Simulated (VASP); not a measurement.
The system is Ni5C2, a slab with vacuum.

```xyz
7
Lattice="2.4920 0.0000 0.0000 -1.2460 2.1581 0.0000 0.0000 0.0000 23.1860" Properties=species:S:1:pos:R:3 pbc="T T T"
Ni    0.0000    0.0000    6.5000
Ni    0.0000    1.4388    8.5340
Ni    1.2460    0.7194   10.5680
Ni    0.0000    0.0000   12.6020
Ni    0.0000    1.4388   14.6360
C     0.0000    1.4388   16.6860
C     1.2460    0.7194   16.6860
```

The cell was built by a generator and needn't be a form met in nature.

Base run:

```yaml
Program: VASP 6.6.1
Functional: vdW-DF2
Potentials_or_basis: VASP PAW PBE potentials, release 64 (Ni, C)
Cutoff: 520 eV
k_mesh: 12 × 12 × 1
Occupations: fermi-dirac, width 0.05 eV
Spin: collinear spin, ferromagnetic start
Starting_moments: "[1.0, 1.0, 1.0, 1.0, 1.0, 0.0, 0.0] μB"
```

Its results: band gap on the k mesh none (metal or under the smearing width); net moment 2.67 μB per cell; site moments Ni +0.58, +0.61, +0.56, +0.51, +0.44; C -0.02, +0.04 μB; largest force 0.633 eV/Å.

**Question.** The run is repeated on the same cell with these changes: functional from vdW-DF2 to optB86b-vdW. What comes out?

**Answer.** Band gap on the k mesh none (metal or under the smearing width); net moment 2.92 μB per cell; site moments Ni +0.63, +0.66, +0.62, +0.57, +0.47; C -0.02, +0.03 μB; largest force 0.434 eV/Å.

Caveats: the PAW data sets were made with another functional, which shifts forces and pressure a little.

Not every run made on this cell is shown here.

Wall-clock times with 7 atoms in the input: optB86b-vdW single point, 11 min; vdW-DF2 single point, 12 min. They ran on one MPI rank of Intel Xeon 6975P-C (Granite Rapids). Launch command: `mpirun -np 1 vasp_std > vasp.out`. Each time covers all that its run computed. The hosts were shared, so the times are rough.
